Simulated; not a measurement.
# Relaxing cobalt (bcc)

Computed with an electronic-structure code, DFT, r2SCAN, plane waves (500 eV) with PAW, scalar-relativistic. The PAW files were generated under PBE, with cores re-solved for the functional.

k-point mesh 16×16×16, Fermi-Dirac smearing 0.05 eV, starting moments 1.70 μB. Cell and atoms relax.

Starting structure:

```yaml
crystal:
  lattice:
    - [-1.40414, 1.40414, 1.40414]
    - [1.40414, -1.40414, 1.40414]
    - [1.40414, 1.40414, -1.40414]
  atoms:
    - { symbol: Co, position: [0.00000, 0.00000, 0.00000] }
```

Task: What cell does the relaxation end in?

Result: Im-3m (spin ignored) with a = 2.798 Å; 10.96 Å³ per atom against 11.07 at the start (-1.1 %).

Task: How much energy does the relaxation gain?

Result: 0.8 meV per atom.

Task: Which magnetic state does it end in?

Result: ferromagnetic, net 1.91 μB per atom; moments 2.03 μB.

Time and hardware: the r2SCAN relaxation behind this needed 47 s (wall time) on one thread of Intel Xeon Platinum 8259CL (Skylake/Cascade Lake). The host was shared, so the time is rough. The program was a development build.
